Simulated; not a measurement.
**armchair WS2 nanoribbon (N = 8, bare edges): bands under strain**

Aim: is the armchair WS2 nanoribbon (N = 8, bare edges) a metal or a semiconductor?

Method: DFT PBE, plane waves, PAW; relaxation of a wire's period, in the first sound run; inputs show where later runs differ.

## (1) The structure

The cell holds 24 atoms: 8 W and 16 S. Its edges and angles: a = 18.130 Å, b = 10.140 Å, c = 5.508 Å, α = 90.0°, β = 90.0°, γ = 90.0°. Vacuum lies along a and b. The structure's axis is c.

## (2) Relaxing the period

Band widths follow the bond lengths, so the wire is relaxed first. The atoms and the third cell vector are free; the box across stays fixed as vacuum. Moments are seeded so that a magnetic state can form if it lies lower. A Fermi-Dirac smearing is set since the result may be a metal. The pressure printed is a third of the stress's trace over the whole box, vacuum included; only the stress along the axis is relaxed.

Contents of input.yaml:

```yaml
crystal:
  lattice:
    - [18.13, 0.0, 0.0]
    - [0.0, 10.14, 0.0]
    - [0.0, 0.0, 5.5079215681]
  atoms:
    - { symbol: W, position: [0.193050193, 0.5, 0.0], spin: 0.3 }
    - { symbol: W, position: [0.368450083, 0.5, 0.0] }
    - { symbol: W, position: [0.543849972, 0.5, 0.0] }
    - { symbol: W, position: [0.719249862, 0.5, 0.0] }
    - { symbol: S, position: [0.193050193, 0.654832347, 0.333333333] }
    - { symbol: S, position: [0.193050193, 0.345167653, 0.333333333] }
    - { symbol: S, position: [0.368450083, 0.654832347, 0.333333333] }
    - { symbol: S, position: [0.368450083, 0.345167653, 0.333333333] }
    - { symbol: S, position: [0.543849972, 0.654832347, 0.333333333] }
    - { symbol: S, position: [0.543849972, 0.345167653, 0.333333333] }
    - { symbol: S, position: [0.719249862, 0.654832347, 0.333333333] }
    - { symbol: S, position: [0.719249862, 0.345167653, 0.333333333] }
    - { symbol: W, position: [0.280750138, 0.5, 0.5] }
    - { symbol: W, position: [0.456150028, 0.5, 0.5] }
    - { symbol: W, position: [0.631549917, 0.5, 0.5] }
    - { symbol: W, position: [0.806949807, 0.5, 0.5], spin: 0.3 }
    - { symbol: S, position: [0.280750138, 0.654832347, 0.833333333] }
    - { symbol: S, position: [0.280750138, 0.345167653, 0.833333333] }
    - { symbol: S, position: [0.456150028, 0.654832347, 0.833333333] }
    - { symbol: S, position: [0.456150028, 0.345167653, 0.833333333] }
    - { symbol: S, position: [0.631549917, 0.654832347, 0.833333333] }
    - { symbol: S, position: [0.631549917, 0.345167653, 0.833333333] }
    - { symbol: S, position: [0.806949807, 0.654832347, 0.833333333] }
    - { symbol: S, position: [0.806949807, 0.345167653, 0.833333333] }
magnetization:
  spin_polarized: true
kpoints:
  mp_grid: { grid: [1, 1, 15] }
scf:
  occupations: { method: fermi_dirac, width: 0.05 }
hamiltonian:
  xc: pbe
relax:
  cell: { fix: [a, b, alpha, beta, gamma] }
  max_steps: 45
  f_tol: 0.03
```

Started as:

```
dft run input.yaml --threads 4 --pin off --max-ram 16384MiB --backend cpu --events-out ev --progress --plain --runs-dir out
```

Numbers of over 12 decimals in the logs are rounded to 6 here.

Log:

```text
Engine: dft, x86_64-unknown-linux-gnu
Pseudopotentials: kind: paw
Pseudopotential: W, paw, valence charge 14, recommended cutoff 420 eV (normal), W.paw
Pseudopotential: S, paw, valence charge 6, recommended cutoff 420 eV (normal), S.paw
Functional definition: PBE
  parameter kappa = 0.804
  parameter beta = 0.066725
  exchange = pbe_x(kappa = kappa, mu = beta*pi^2/3)
  correlation = pbe_c(beta = beta)
Crystal: 24 atoms, lattice volume = 1012.566 Å³
Basis set: ecut = 420 eV, 19807 PW (Γ), exchange–correlation on 250×144×80 points (8 copies of the dense FFT grid, shifted against one another)
Bands: 129, of which v1, the nominal top of the filled ones, is band 104 counted from 1 (103 counted from 0)
Symmetry: 4 space group operations
Space group: Pmc21 (ITA 26), of the structure as read, at distance tolerance 1.0e-4 Å
Magnetic group: BNS 26.66 (UNI 164), of the structure as read, at distance tolerance 1.0e-4 Å
k-points: 8 of 15 (time reversal used)
Non-local potential: W, projectors of the file, l = 0: 3, l = 1: 2, l = 2: 2, l = 3: 1
Non-local potential: S, projectors of the file, l = 0: 2, l = 1: 2, l = 2: 2
PAW form: soft (Blöchl's): semilocal exchange-correlation on the pseudo side does not see the compensation charge
PAW one-centre angular grid: W, 590 points (default); XC on 64 Gauss nodes
PAW one-centre angular grid: S, 110 points (default); XC on 64 Gauss nodes
Initial density: superposition of atomic densities (neutral atoms: chi_scale 0, normalization atom)
Starting moments: Σ|m| = 0.6 μB on 2 of 24 sites
Initial wavefunctions: pseudopotential atomic-orbital guess
Functional: x = pbe(κ = 0.804, μ = 0.219515), c = pbe(β = 0.066725)
SCF iter   1: F=—  HF=-97527.531864 eV  |F-HF|=—  |Δ(HF+E_count)|=         —  Δρ=1.79e-2 (↑1.79e-2 ↓1.73e-2)  dr2=2.27e1  dr2_m=1.13e-2  M=0.023 μB ∫|m|=0.508 μB  β_m=0.30  ethr=3.10e-3  ⟨swp⟩=8.1  Hψ=9543  notcnv=0
Mixer restart at iter 1: flushing history
preconditioner: auto → Resta (q_TF=auto, 2.096 Å⁻¹)  ε∞=3.9  [insulator: Δε(μ)=0.276 eV  Ē_g=8.169 eV  σ=0.050 eV  W_gap=0.88  n_scr=148 (ndim 8)  ℏωp=14.0 eV  f_vac=0.484  D(μ)=0.51/eV (n_scr^D=0)  ε∞_Penn≈3.9  vacuum switching on, ρ_ref=4.8e-3 e/Å³]
spin=Collinear: Resta preconditioning applied to the charge; magnetization (m = ρ↑ − ρ↓) channel mixes plain (no charge-response kernel on spin).
SCF iter   2: F=—  HF=-97523.391516 eV  |F-HF|=—  |Δ(HF+E_count)|=    4.14e0  Δρ=1.06e-2 (↑1.06e-2 ↓1.05e-2)  dr2=6.70e0  dr2_m=5.15e-3  M=0.054 μB ∫|m|=0.483 μB  β_m=0.45  ethr=3.10e-3  ⟨swp⟩=3.0  Hψ=3496  notcnv=0  defer=204
SCF iter   3: F=—  HF=-97521.808337 eV  |F-HF|=—  |Δ(HF+E_count)|=    1.58e0  Δρ=4.34e-3 (↑4.15e-3 ↓4.34e-3)  dr2=7.86e-1  dr2_m=1.20e-3  M=0.109 μB ∫|m|=0.415 μB  β_m=0.59  ethr=3.10e-3  ⟨swp⟩=2.6  Hψ=3238  notcnv=0  defer=210
SCF iter   4: F=—  HF=-97521.923022 eV  |F-HF|=—  |Δ(HF+E_count)|=   1.15e-1  Δρ=1.74e-3 (↑1.74e-3 ↓1.66e-3)  dr2=3.00e-1  dr2_m=4.74e-4  M=0.082 μB ∫|m|=0.349 μB  β_m=0.55  ethr=3.78e-4  ⟨swp⟩=3.0  Hψ=3355  notcnv=0  defer=210
SCF iter   5: F=—  HF=-97521.902476 eV  |F-HF|=—  |Δ(HF+E_count)|=         —  Δρ=9.41e-4 (↑8.69e-4 ↓9.41e-4)  dr2=5.38e-2  dr2_m=1.19e-3  M=0.061 μB ∫|m|=0.236 μB  β_m=0.55  ethr=1.44e-4  ⟨swp⟩=2.4  Hψ=2993  notcnv=0  defer=210
SCF iter   6: F=—  HF=-97521.902123 eV  |F-HF|=—  |Δ(HF+E_count)|=   3.53e-4  Δρ=4.48e-4 (↑4.48e-4 ↓4.05e-4)  dr2=1.19e-2  dr2_m=4.70e-4  M=0.048 μB ∫|m|=0.193 μB  β_m=0.57  ethr=2.59e-5  ⟨swp⟩=2.0  Hψ=3183  notcnv=0  defer=210
SCF iter   7: F=—  HF=-97521.902890 eV  |F-HF|=—  |Δ(HF+E_count)|=   7.67e-4  Δρ=2.90e-4 (↑2.77e-4 ↓2.90e-4)  dr2=4.99e-3  dr2_m=2.67e-4  M=0.043 μB ∫|m|=0.165 μB  β_m=0.64  ethr=5.70e-6  ⟨swp⟩=2.0  Hψ=3051  notcnv=0  defer=210
SCF iter   8: F=—  HF=-97521.903553 eV  |F-HF|=—  |Δ(HF+E_count)|=   6.63e-4  Δρ=1.72e-4 (↑1.50e-4 ↓1.72e-4)  dr2=2.14e-3  dr2_m=1.07e-4  M=0.033 μB ∫|m|=0.124 μB  β_m=0.57  ethr=2.40e-6  ⟨swp⟩=2.0  Hψ=2644  notcnv=0  defer=210
SCF iter   9: F=—  HF=-97521.903524 eV  |F-HF|=—  |Δ(HF+E_count)|=   2.93e-5  Δρ=9.96e-5 (↑9.96e-5 ↓6.51e-5)  dr2=1.84e-4  dr2_m=5.01e-5  M=0.027 μB ∫|m|=0.100 μB  β_m=0.62  ethr=1.03e-6  ⟨swp⟩=2.1  Hψ=2701  notcnv=0  defer=210
SCF iter  10: F=—  HF=-97521.903627 eV  |F-HF|=—  |Δ(HF+E_count)|=   1.03e-4  Δρ=5.69e-5 (↑5.41e-5 ↓5.69e-5)  dr2=3.27e-5  dr2_m=2.56e-5  M=0.021 μB ∫|m|=0.074 μB  β_m=0.81  ethr=8.85e-8  ⟨swp⟩=2.0  Hψ=3713  notcnv=0  defer=210
SCF iter  11: F=—  HF=-97521.903696 eV  |F-HF|=—  |Δ(HF+E_count)|=   6.88e-5  Δρ=5.07e-5 (↑4.57e-5 ↓5.07e-5)  dr2=1.17e-4  dr2_m=1.30e-5  M=0.015 μB ∫|m|=0.054 μB  β_m=0.81  ethr=1.57e-8  ⟨swp⟩=2.8  Hψ=3868  notcnv=0  defer=210
SCF iter  12: F=—  HF=-97521.903716 eV  |F-HF|=—  |Δ(HF+E_count)|=   1.99e-5  Δρ=3.56e-5 (↑3.56e-5 ↓2.01e-5)  dr2=2.00e-5  dr2_m=6.01e-6  M=0.011 μB ∫|m|=0.037 μB  β_m=0.80  ethr=1.57e-8  ⟨swp⟩=2.6  Hψ=3770  notcnv=0  defer=210
SCF iter  13: F=—  HF=-97521.903740 eV  |F-HF|=—  |Δ(HF+E_count)|=   2.37e-5  Δρ=1.74e-5 (↑1.74e-5 ↓1.39e-5)  dr2=5.64e-6  dr2_m=1.72e-6  M=0.006 μB ∫|m|=0.020 μB  β_m=0.80  ethr=9.61e-9  ⟨swp⟩=2.9  Hψ=3818  notcnv=0  defer=210
SCF iter  14: F=—  HF=-97521.903747 eV  |F-HF|=—  |Δ(HF+E_count)|=   7.43e-6  Δρ=8.32e-6 (↑7.75e-6 ↓8.32e-6)  dr2=2.95e-6  dr2_m=3.07e-7  M=0.002 μB ∫|m|=0.008 μB  β_m=0.77  ethr=2.71e-9  ⟨swp⟩=3.0  Hψ=4235  notcnv=0  defer=210
SCF iter  15: F=—  HF=-97521.903748 eV  |F-HF|=—  |Δ(HF+E_count)|=   1.11e-6  Δρ=3.80e-6 (↑3.62e-6 ↓3.80e-6)  dr2=4.85e-7  dr2_m=7.77e-8  M=0.001 μB ∫|m|=0.004 μB  β_m=0.81  ethr=1.42e-9  ⟨swp⟩=2.0  Hψ=3653  notcnv=0  defer=210
SCF iter  16: F=—  HF=-97521.903749 eV  |F-HF|=—  |Δ(HF+E_count)|=   4.62e-7  Δρ=3.28e-6 (↑3.28e-6 ↓3.14e-6)  dr2=1.17e-6  dr2_m=1.93e-8  M=0.000 μB ∫|m|=0.002 μB  β_m=0.61  ethr=2.33e-10  ⟨swp⟩=3.0  Hψ=3981  notcnv=0  defer=210
SCF iter  17: F=—  HF=-97521.903749 eV  |F-HF|=—  |Δ(HF+E_count)|=   6.16e-8  Δρ=1.13e-6 (↑1.13e-6 ↓1.08e-6)  dr2=2.31e-8  dr2_m=8.45e-9  M=0.000 μB ∫|m|=0.001 μB  β_m=0.81  ethr=2.33e-10  ⟨swp⟩=2.0  Hψ=3430  notcnv=0  defer=210
SCF iter  18: F=—  HF=-97521.903749 eV  |F-HF|=—  |Δ(HF+E_count)|=   3.75e-8  Δρ=7.07e-7 (↑5.86e-7 ↓7.07e-7)  dr2=2.30e-8  dr2_m=2.55e-9  M=0.000 μB ∫|m|=0.000 μB  β_m=0.90  ethr=1.11e-11  ⟨swp⟩=2.9  Hψ=3873  notcnv=0  defer=210
SCF iter  19: F=—  HF=-97521.903749 eV  |F-HF|=—  |Δ(HF+E_count)|=   8.35e-9  Δρ=3.90e-7 (↑3.90e-7 ↓3.08e-7)  dr2=3.45e-9  dr2_m=9.58e-10  M=0.000 μB ∫|m|=0.000 μB  β_m=0.95  ethr=1.10e-11  ⟨swp⟩=2.0  Hψ=3629  notcnv=0  defer=210
[...]
SCF iter   2: F=—  HF=-97523.165118 eV  |F-HF|=—  |Δ(HF+E_count)|=   4.02e-4  Δρ=1.46e-6 (↑1.46e-6 ↓1.46e-6)  dr2=4.46e-8  dr2_m=1.16e-11  M=-0.000 μB ∫|m|=0.000 μB  β_m=0.52  ethr=4.76e-11  ⟨swp⟩=4.1  Hψ=5906  notcnv=0
SCF iter   3: F=—  HF=-97523.165118 eV  |F-HF|=—  |Δ(HF+E_count)|=   1.30e-8  Δρ=8.78e-7 (↑8.67e-7 ↓8.78e-7)  dr2=2.52e-8  dr2_m=6.96e-12  M=-0.000 μB ∫|m|=0.000 μB  β_m=0.49  ethr=2.14e-11  ⟨swp⟩=2.0  Hψ=2918  notcnv=0
SCF iter   4: F=—  HF=-97523.165118 eV  |F-HF|=—  |Δ(HF+E_count)|=   6.97e-9  Δρ=2.23e-7 (↑2.09e-7 ↓2.23e-7)  dr2=2.48e-9  dr2_m=3.02e-12  M=-0.000 μB ∫|m|=0.000 μB  β_m=0.64  ethr=1.21e-11  ⟨swp⟩=2.0  Hψ=2718  notcnv=0
SCF iter   5: F=—  HF=-97523.165118 eV  |F-HF|=—  |Δ(HF+E_count)|=   1.41e-9  Δρ=1.01e-7 (↑9.92e-8 ↓1.01e-7)  dr2=9.28e-10  dr2_m=9.71e-13  M=-0.000 μB ∫|m|=0.000 μB  β_m=0.62  ethr=1.19e-12  ⟨swp⟩=2.2  Hψ=3430  notcnv=0
SCF iter   6: F=—  HF=-97523.165118 eV  |F-HF|=—  |Δ(HF+E_count)|=  2.18e-10  Δρ=4.14e-8 (↑4.14e-8 ↓4.07e-8)  dr2=1.09e-10  dr2_m=3.84e-13  M=-0.000 μB ∫|m|=0.000 μB  β_m=0.64  ethr=1.00e-12  ⟨swp⟩=2.0  Hψ=2650  notcnv=0
SCF iter   7: F=—  HF=-97523.165118 eV  |F-HF|=—  |Δ(HF+E_count)|=  7.28e-11  Δρ=5.27e-8 (↑5.27e-8 ↓4.62e-8)  dr2=2.93e-10  dr2_m=1.66e-13  M=-0.000 μB ∫|m|=0.000 μB  β_m=0.61  ethr=1.00e-12  ⟨swp⟩=1.0  Hψ=2064  notcnv=0
SCF iter   8: F=-97523.165118 eV  HF=-97523.165118 eV  |F-HF|=1.16e-10  |Δ(HF+E_count)|=  1.46e-11  Δρ=2.83e-8 (↑2.83e-8 ↓2.37e-8)  dr2=8.95e-11  dr2_m=9.75e-14  M=-0.000 μB ∫|m|=0.000 μB  ethr=1.00e-12  ⟨swp⟩=2.1  Hψ=5341  notcnv=0
the starting moments were not kept: the SCF closed with an absolute magnetisation of 2.2e-6 μB, where they sum to 0.6 μB in size (2 sites). That is at most 0.1 of that sum. Measured as dr2_m measures the in/out step, that magnetisation stands 1.7e-13 eV from none, at or under the dr2_threshold of 2.4e-10 eV: it is no larger than a step whose dr2_m would equal this threshold.
SCF 7 converged in 8 iterations: F = -97523.165118 eV  dr2 = 8.95e-11
relax step   7: F+E_penalty+E_count = -97523.16511802 eV  Δ(F+E_penalty+E_count) = +4.093e-4 eV  max|allowed force component| = 2.859e-2 eV/Å  Δτ_max = 0.0000 Å  P = +0.035 GPa  Ω = 1006.660 Å³  fix = [a, b, alpha, beta, gamma]  reactions: a -0.000, b +0.062 GPa  stress off target by 4.45e-2 GPa on what of the cell is left free  SCF on the basis re-selected at this cell (its energy is not comparable with the rows above)  (8 SCF iters)
basis re-selected at this cell: Δ(F+E_penalty+E_count) = +4.093e-4 eV, ΔP = +0.000 GPa vs the last step (what re-selecting the basis moved, of the pressure what is left beyond the Pulay correction that the steps carried, after the strain that the cell walked since its last selection, with what the two solves' SCF thresholds leave and, on support functions, any second-order correction that the steps lacked; it is no m [...]
SCF converged after 8 iterations
Magnetization: -0.0000 μB (104.0000 up, 104.0000 down)
Absolute magnetization: 0.0000 μB (∫|ρ↑−ρ↓|, with the PAW one-centre terms)
Spin contamination: 0.0000 ħ² per cell (⟨S²⟩ above its minimum at these occupations)
Per-site moments (μB) at R_I (Å): [(-2.1758411079963282e-7, 0.941442), (7.751362413329281e-8, 0.997035), (-1.582254296732009e-8, 0.994617), (1.6834050475344829e-7, 0.980146), (2.809032304315674e-8, 0.941442), (2.809032298139576e-8, 0.941442), (-1.2850773639437084e-8, 0.999627), (-1.2850773619004055e-8, 0.999627), (1.657369708384624e-9, 0.994617), (1.6573697901194343e-9, 0.994617), (-2.94234768369106e-9, 0.980146), (- [...]
Free energy (F): -97523.165118 eV
Harris-Foulkes:  -97523.165118 eV  (|F-HF|=1.16e-10)
Internal energy: -97523.160693 eV  (E = F + TS)
E sigma→0 (E₀):  -97523.162906 eV
Entropy (-TS):   -0.004425 eV (-0.184 meV/atom)
Fermi energy:    1.921904 eV
--- Per-component energies (eV) ---
  E_band       = -3459.185445
  E_kinetic    = 5309.719611
  E_local      = -57222.648504  (includes V_loc(G=0)·N_el)
  E_nonlocal   = 461.639258
  E_hartree    = 26187.495159
  E_xc         = -3684.510491
  E_vxc        = -3302.553667  (∫ρ·V_xc dr)
  E_paw        = -78104.864645  (= ΣΔE_a)
  E_vpaw       = -1080.332273  (= ΣTr[D̂ρ^β])
  E_aug_tail   = -0.000465  (compensation charges beyond the density's cutoff)
  E_ewald      = 9530.009384
  E_smearing   = -0.004425  (= −TS)
  E_closure    = -0.000000  (closes the sum)
  Σ components = -97523.165118   (vs F -97523.165118, Δ=0.00e0)
--- Forces (eV/Å), atoms counted from 1 ---
  atom   1  W      0.01325629     0.00000000    -0.02783655
  atom   2  W     -0.02045494     0.00000000    -0.01387898
  atom   3  W     -0.00052057     0.00000000    -0.00396725
  atom   4  W     -0.02858908     0.00000000     0.02572206
  atom   5  S     -0.01411672     0.01919406     0.00742429
  atom   6  S     -0.01411672    -0.01919406     0.00742429
  atom   7  S      0.00755947     0.00034396    -0.00752376
  atom   8  S      0.00755947    -0.00034396    -0.00752376
  atom   9  S     -0.00117101    -0.00089205    -0.00179107
  atom  10  S     -0.00117101     0.00089205    -0.00179107
  atom  11  S      0.00464190    -0.00088412     0.01186989
  atom  12  S      0.00464190     0.00088412     0.01186989
  atom  13  W      0.02858908     0.00000000     0.02572206
  atom  14  W      0.00052057     0.00000000    -0.00396725
  atom  15  W      0.02045494     0.00000000    -0.01387898
  atom  16  W     -0.01325629     0.00000000    -0.02783655
  atom  17  S     -0.00464190    -0.00088412     0.01186989
  atom  18  S     -0.00464190     0.00088412     0.01186989
  atom  19  S      0.00117101    -0.00089205    -0.00179107
  atom  20  S      0.00117101     0.00089205    -0.00179107
  atom  21  S     -0.00755947     0.00034396    -0.00752376
  atom  22  S     -0.00755947    -0.00034396    -0.00752376
  atom  23  S      0.01411672     0.01919406     0.00742429
  atom  24  S      0.01411672    -0.01919406     0.00742429
  max |Σ_I F_I| component: 4.01e-6 eV/Å
--- Stress (GPa, compression-positive) ---
       -0.000015       0.000000       0.000000
        0.000000       0.061502       0.000000
        0.000000       0.000000       0.044505
  P = ⅓ Tr σ = 0.0353 GPa (0.353 kbar)
--- Relaxed structure (6 steps of the walk, 6 accepted, 1 SCFs on fresh bases) ---
  F+E_penalty+E_count = -97523.16511802 eV   max|allowed force component| = 2.859e-2 eV/Å   (the final SCF, on the basis selected at the relaxed cell)
  cell:  # Å, volume = 1006.6596 Å³
    - [18.13, 0.0, 0.0]
    - [0.0, 10.14, 0.0]
    - [0.0, 0.0, 5.475791]
  atoms:
    - { symbol: W, position: [0.206791, 0.5, 0.031575] }
    - { symbol: W, position: [0.367852, 0.5, -0.0082772] }
    - { symbol: W, position: [0.543935, 0.5, 0.00161812] }
    - { symbol: W, position: [0.725851, 0.5, 0.010622] }
    - { symbol: S, position: [0.186374, 0.656960, 0.322550] }
    - { symbol: S, position: [0.186374, 0.343040, 0.322550] }
    - { symbol: S, position: [0.365549, 0.651108, 0.334502] }
    - { symbol: S, position: [0.365549, 0.348892, 0.334502] }
    - { symbol: S, position: [0.543202, 0.655853, 0.334180] }
    - { symbol: S, position: [0.543202, 0.344147, 0.334180] }
    - { symbol: S, position: [0.718264, 0.661330, 0.324332] }
    - { symbol: S, position: [0.718264, 0.338670, 0.324332] }
    - { symbol: W, position: [0.274149, 0.5, 0.510622] }
    - { symbol: W, position: [0.456065, 0.5, 0.501618] }
    - { symbol: W, position: [0.632148, 0.5, 0.491723] }
    - { symbol: W, position: [0.793209, 0.5, 0.531575] }
    - { symbol: S, position: [0.281736, 0.661330, 0.824332] }
    - { symbol: S, position: [0.281736, 0.338670, 0.824332] }
    - { symbol: S, position: [0.456798, 0.655853, 0.834180] }
    - { symbol: S, position: [0.456798, 0.344147, 0.834180] }
    - { symbol: S, position: [0.634451, 0.651108, 0.834502] }
    - { symbol: S, position: [0.634451, 0.348892, 0.834502] }
    - { symbol: S, position: [0.813626, 0.656960, 0.822550] }
    - { symbol: S, position: [0.813626, 0.343040, 0.822550] }
```

The job ended after 8.4 min (4 threads of Intel Xeon Platinum 8488C (Sapphire Rapids), shared host; peak memory 3.4 GiB).

Relaxation path:

| step | energy less that of the first step (eV) | largest force component (eV/Å) | pressure (GPa) | volume (Å³) |
| --- | --- | --- | --- | --- |
| 1 | 0.0000 | 2.3830 | -1.00 | 1012.57 |
| 2 | -1.0219 | 0.6586 | 0.25 | 1004.18 |
| 3 | -1.2316 | 0.2405 | 0.14 | 1007.67 |
| 4 | -1.2520 | 0.1184 | 0.06 | 1006.03 |
| 5 | -1.2587 | 0.0939 | -0.02 | 1007.40 |
| 6 | -1.2618 | 0.0286 | 0.04 | 1006.66 |
| 7* | -1.2614 | 0.0286 | 0.04 | 1006.66 |

Relaxation steps marked * repeat the geometry before them on a plane-wave basis chosen anew for their cell, so energy and pressure can jump there.

Forces are held to the 4 operations that the run works with; a distortion that breaks them can't arise in this run.

| cell as run | before | after | change |
| --- | --- | --- | --- |
| c (Å) | 5.508 | 5.476 | -0.6 % |

The atoms that moved most (Å, along periodic axes as changes of fractional coordinates times the final cell, across vacuum about the mean position):

| atom | dx | dy | dz | length |
| --- | --- | --- | --- | --- |
| W1 | 0.249 | 0.000 | 0.173 | 0.303 |
| W16 | -0.249 | 0.000 | 0.173 | 0.303 |
| S5 | -0.121 | 0.022 | -0.059 | 0.136 |
| S6 | -0.121 | -0.022 | -0.059 | 0.136 |
| S23 | 0.121 | 0.022 | -0.059 | 0.136 |
| S24 | 0.121 | -0.022 | -0.059 | 0.136 |
| W13 | -0.120 | 0.000 | 0.058 | 0.133 |
| W4 | 0.120 | 0.000 | 0.058 | 0.133 |

The relaxed structure:

```cif
data_structure
_symmetry_space_group_name_H-M 'P 1'
_symmetry_Int_Tables_number 1
_cell_length_a 18.1300
_cell_length_b 10.1400
_cell_length_c 5.4758
_cell_angle_alpha 90.000
_cell_angle_beta 90.000
_cell_angle_gamma 90.000
_cell_volume 1006.66
loop_
_atom_site_label
_atom_site_type_symbol
_atom_site_fract_x
_atom_site_fract_y
_atom_site_fract_z
_atom_site_occupancy
W1 W 0.20679 0.50000 0.03157 1
W2 W 0.36785 0.50000 0.99172 1
W3 W 0.54393 0.50000 0.00162 1
W4 W 0.72585 0.50000 0.01062 1
S5 S 0.18637 0.65696 0.32255 1
S6 S 0.18637 0.34304 0.32255 1
S7 S 0.36555 0.65111 0.33450 1
S8 S 0.36555 0.34889 0.33450 1
S9 S 0.54320 0.65585 0.33418 1
S10 S 0.54320 0.34415 0.33418 1
S11 S 0.71826 0.66133 0.32433 1
S12 S 0.71826 0.33867 0.32433 1
W13 W 0.27415 0.50000 0.51062 1
W14 W 0.45607 0.50000 0.50162 1
W15 W 0.63215 0.50000 0.49172 1
W16 W 0.79321 0.50000 0.53157 1
S17 S 0.28174 0.66133 0.82433 1
S18 S 0.28174 0.33867 0.82433 1
S19 S 0.45680 0.65585 0.83418 1
S20 S 0.45680 0.34415 0.83418 1
S21 S 0.63445 0.65111 0.83450 1
S22 S 0.63445 0.34889 0.83450 1
S23 S 0.81363 0.65696 0.82255 1
S24 S 0.81363 0.34304 0.82255 1
```

This step gave:

```
energy at zero smearing    : -97523.1629 eV
cell length along the wire : 5.476 Å
```

The cell's length comes to 5.476 Å with no moment.

[end of part 1 of 3]

[Logs are printed without paths, hosts, clocks, repeated set-up lines and the standing remarks that a program may print on its own settings, such as how far it seeks lower states.]

[Hosts, paths, dates, database ids (printed as entryN), source tags and the programs' standing remarks are cut or masked in the printed files.]
